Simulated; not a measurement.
# Trial structures of In2PtSe5: starts and ends

Level of theory: DFT PBE, scalar-relativistic, plane waves, PAW. All cells share a 420 eV cutoff and Γ-centred k meshes spaced about 0.3 Å⁻¹ or finer (0.25 for metals, 2π included). No spin polarisation in the final relaxations.

Each guess was relaxed in cell and atoms at zero pressure, within the symmetry of its start. These are static total energies at zero pressure. Coordination counts Se atoms around In and Pt (those within 1.25 times the shortest such distance or 1.15 times the sum of covalent radii; a plus sign parts nearer from farther groups; a slash parts the counts of unlike sites).

| guess | made from | start group | V start (Å³/atom) | end group | V end (Å³/atom) | coordination at the end | gap on mesh (eV) | E over the lowest end (meV/atom) |
| --- | --- | --- | --- | --- | --- | --- | --- | --- |
| 1 | Li5NCl2 type | R-3m | 22.6 | ? | ? | ? | ? | ? |
| 2 | a cell proposed by chemical analogy | P3m1 | 24.9 | P3m1 | 28.0 | In 4/6, Pt 6 | 0.85 | 0 |
| 3 | a cell proposed by chemical analogy | Cmcm | 24.7 | Cmcm | 28.2 | In 6, Pt 4+2 | 0 | 146 |
| 4 | a cell proposed by chemical analogy | P-3m1 | 24.8 | P-3m1 | 27.4 | In 3+3, Pt 6 | 0 | 5 |

Guess 1 as it starts:

```cif
data_structure
_symmetry_space_group_name_H-M 'R-3m:H'
_symmetry_Int_Tables_number 166
_cell_length_a 4.2987
_cell_length_b 4.2987
_cell_length_c 33.8299
_cell_angle_alpha 90.000
_cell_angle_beta 90.000
_cell_angle_gamma 120.000
_cell_volume 541.38
loop_
_atom_site_label
_atom_site_type_symbol
_atom_site_symmetry_multiplicity
_atom_site_Wyckoff_symbol
_atom_site_fract_x
_atom_site_fract_y
_atom_site_fract_z
_atom_site_occupancy
In1 In 6 c 0.00000 0.00000 0.21823 1
Pt1 Pt 3 a 0.00000 0.00000 0.00000 1
Se1 Se 3 b 0.33333 0.66667 0.16667 1
Se2 Se 6 c 0.66667 0.33333 0.26626 1
Se3 Se 6 c 0.66667 0.33333 0.00772 1
```

Question: Fill in the missing row: what does this guess relax into, and where does it rank?

Answer: It ends in space group R-3m (No. 166), with a = 3.905 Å, c = 48.141 Å, 26.5 Å³/atom and no gap. It lies 4 meV/atom over the lowest end, within the noise of guess 2 and within the noise of guess 4. Counting Se atoms around In and Pt, this end has In 3+3, Pt 6 and the lowest (guess 2) has In 4/6, Pt 6.

```
In Pt Se
1.0
     1.95249    1.12727   16.04699
    -1.95249    1.12727   16.04699
     0.00000   -2.25454   16.04699
In Pt Se
2 1 5
Direct
  0.20613 0.20613 0.20613
  0.79387 0.79387 0.79387
  0.00000 0.00000 0.00000
  0.50000 0.50000 0.50000
  0.90193 0.90193 0.90193
  0.09807 0.09807 0.09807
  0.69206 0.69206 0.69206
  0.30794 0.30794 0.30794
```

The zero of energy is the elements' standard structures at the same level; no fitted shifts are applied.

Question: Is the lowest end bound against the elements?

Answer: Yes: its formation energy is −0.434 eV/atom. A negative formation energy is needed for stability but isn't enough: competing phases decide.

The k mesh leaves some 4 meV/atom of noise in the energy of each metallic cell. Weakly bound directions are ill-defined at this level, which has no dispersion term (P3m1, R-3m, P-3m1), and this can change margins and order among such cells. These runs have no spin–orbit coupling, which can matter for Pt. Kohn–Sham gaps at this level usually fall short of measured ones. The zero gap of R-3m may come from the functional, which often closes small gaps, or the cell may be a true semimetal. A magnetic state wasn't ruled out in cells without spin, among them Cmcm. The reference form of Se is held partly by dispersion forces, which this level lacks. With atoms moved at random, P3m1 came back. Without a clear test, and held by symmetry: R-3m, P-3m1 and Cmcm. A lower structure may well exist outside this small set. Some candidate types were left out of the draw beforehand, so a known form may be missing.

Time and hardware: 8 of the runs behind this (PBE cell relaxation; inputs of 8 to 16 atoms) needed 9.6 s to 10 min of wall time each (median 79 s), on one thread of Intel Xeon 6975P-C (Granite Rapids). Launch command: `dft run input.yaml --threads 1 --pin off --max-ram 2560MiB --backend cpu --events-out ev --progress --plain --runs-dir out`. The hosts were shared, so the times are rough. The program was a development build.
